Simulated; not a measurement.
The calculation used an electronic-structure code, DFT PBE, scalar-relativistic, plane waves, PAW. All cells share a 420 eV cutoff and Γ-centred k meshes spaced at most about 0.3 Å⁻¹ (about 0.25 or finer for metals, 2π included). Spin is collinear in cells that carry moments; the others ran without spin or lost their moments.

Each guess is relaxed in cell and atoms at zero pressure, on a coarse mesh first where it starts far from rest and then on a converged one. The steps can't lower the symmetry of the start, but it can rise. Energies are static (0 K, no zero-point motion).

Two unrelaxed guesses for Zn₂CdO₃:

A.

```xyz
12
Lattice="5.2010 0.0000 0.0000 -2.6005 4.5042 0.0000 0.0000 0.0000 6.0615" Properties=species:S:1:pos:R:3 pbc="T T T"
Zn    0.0000    3.0028    1.5154
Zn    2.6005    1.5014    4.5461
Zn    0.0000    0.0000    3.0307
Zn    0.0000    0.0000    0.0000
Cd    2.6005    1.5014    1.5154
Cd    0.0000    3.0028    4.5461
O     2.6005    2.7893    1.5154
O     0.0000    1.7149    4.5461
O    -1.1153    3.6467    4.5461
O     1.4852    0.8575    1.5154
O     3.7158    0.8575    1.5154
O     1.1153    3.6467    4.5461
```

B.

```xyz
6
Lattice="3.3605 0.0000 0.0000 -1.6803 2.9103 0.0000 0.0000 0.0000 8.2315" Properties=species:S:1:pos:R:3 pbc="T T T"
Zn    0.0000    1.9402    2.7438
Zn    1.6803    0.9701    5.4877
Cd    0.0000    0.0000    0.0000
O     0.0000    1.9402    6.8596
O     1.6803    0.9701    1.3719
O     0.0000    0.0000    4.1158
```

**Question.** Which guess leads to the lower structure, and by how much?

**Answer.** B ends lower, by 0.87 eV/atom. A: P6_3/mmc at 11.8 Å³/atom → P6_3/mmc at 15.6 Å³/atom; B: P-3m1 at 13.4 Å³/atom → P-3m1 at 11.2 Å³/atom. Counting O atoms around Cd and Zn (those within 1.25 times the shortest such distance or 1.15 times the sum of covalent radii, 1.27 where that leaves under three; a plus sign parts nearer from farther groups; the shortest distance is added where it exceeds 1.18 times the sum of covalent radii; a slash parts the counts of unlike sites), the end of A has Zn 6/6+6 from 3.1 Å, Cd 3 and the end of B has Zn 6, Cd 6. End of A. Conventional cell: a = 6.119 Å, c = 5.763 Å. Around Zn on a site of symmetry -6m2 lie 2 Cd at 2.88 Å and 6 O at 3.07 Å; Cd has 3 O at 2.06 Å and 2 Zn at 2.88 Å; around O lie 1 Cd at 2.06 Å, 2 Zn at 2.06 Å, 2 O at 2.55 Å and 2 Zn at 3.07 Å; 1 more site not described. End of B. Conventional cell: a = 3.154 Å, c = 7.817 Å. Zn has 6 O at 2.18–2.19 Å; Cd is surrounded by 6 O at 2.36 Å; O on a site of symmetry 3m is surrounded by 3 Zn at 2.18 Å and 3 Cd at 2.36 Å; 1 more site not described.

Ends held by symmetry can be saddle points. Neither end is the lowest form computed: that has Zn and Cd ordered on zinc blende sites, space group I-4m2 (No. 119) and lies 106 meV/atom below the better end. The magnetic state reached may not be the lowest. Some structure types and database cells were kept out of the candidates from the start, so a known form may be missing.
